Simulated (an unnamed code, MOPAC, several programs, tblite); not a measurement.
LaAs (CsCl type) from semi-empirical methods to plane-wave DFT

LaAs (CsCl type), relaxed with r2SCAN in the unnamed code, was computed with several methods. Space group Pm-3m (No. 221), cubic; conventional cell a = 3.744 Å, 26.24 Å³ an atom. La is surrounded by 8 As at 3.24 Å; As is surrounded by 8 La at 3.24 Å. (Calculated; spin-unpolarised; the phase may be known or hypothetical.)

```cif
data_structure
_symmetry_space_group_name_H-M 'Pm-3m'
_symmetry_Int_Tables_number 221
_cell_length_a 3.7441
_cell_length_b 3.7441
_cell_length_c 3.7441
_cell_angle_alpha 90.000
_cell_angle_beta 90.000
_cell_angle_gamma 90.000
_cell_volume 52.48
loop_
_atom_site_label
_atom_site_type_symbol
_atom_site_symmetry_multiplicity
_atom_site_Wyckoff_symbol
_atom_site_fract_x
_atom_site_fract_y
_atom_site_fract_z
_atom_site_occupancy
La1 La 1 a 0.00000 0.00000 0.00000 1
As1 As 1 b 0.50000 0.50000 0.50000 1
```

Gaps and times are for a single point on this cell; volume and bulk modulus come from each method's own relaxation or energy curve at fixed shape. Times are rough, from shared hosts (Arm Neoverse V2), and each method has its own mesh and cell size. PM7 (MOPAC): levels, charges or heat of formation failed a check of plausibility, so no values are given. PM7 (MOPAC), GFN1-xTB (tblite) treat a cluster of cells at its zone centre, which samples few k points: where these miss a band edge, the gap comes out too large for that reason alone. Gaps from k meshes are read at a limited set of points (mesh, symmetry points, PBE's band edges), so each method's own least gap may be somewhat smaller. xTB and the PM methods were fitted mostly to molecules, and can miss a solid's gap by electronvolts. d marks a direct gap, i an indirect one (no mark: not told apart), a dash a value that wasn't computed or didn't pass its checks.

```json
{"method": "light PBE (260 eV and a coarse mesh)", "kind": "light plane-wave", "gap (eV)": "overlap 0.54", "own volume (Å³/atom)": "–", "bulk modulus (GPa)": "–", "atoms computed": "2", "processor time": "0.78 s"}
{"method": "PBE", "kind": "semilocal", "gap (eV)": "overlap 0.54", "own volume (Å³/atom)": "26.24", "bulk modulus (GPa)": "66", "atoms computed": "2", "processor time": "2.5 s"}
{"method": "r2SCAN", "kind": "semilocal", "gap (eV)": "overlap 0.44", "own volume (Å³/atom)": "26.24", "bulk modulus (GPa)": "72", "atoms computed": "2", "processor time": "6 s"}
{"method": "GFN1-xTB (tblite)", "kind": "tight binding", "gap (eV)": "0", "own volume (Å³/atom)": "–", "bulk modulus (GPa)": "–", "atoms computed": "54", "processor time": "–"}
{"method": "PM7 (MOPAC)", "kind": "semi-empirical", "gap (eV)": "–", "own volume (Å³/atom)": "–", "bulk modulus (GPa)": "–", "atoms computed": "54", "processor time": "–"}
```

Runs without a result: GFN2-xTB (tblite) (single point), PBE/single zeta (GPAW) (single point).

With PBE and r2SCAN the bands overlap or touch, or nearly. Semilocal functionals can close a real gap, so this doesn't show a metal; small gaps of other methods may in turn close between the points read or with spin-orbit coupling, and the solid may be a semimetal.

The runs are scalar-relativistic, without spin-orbit coupling.
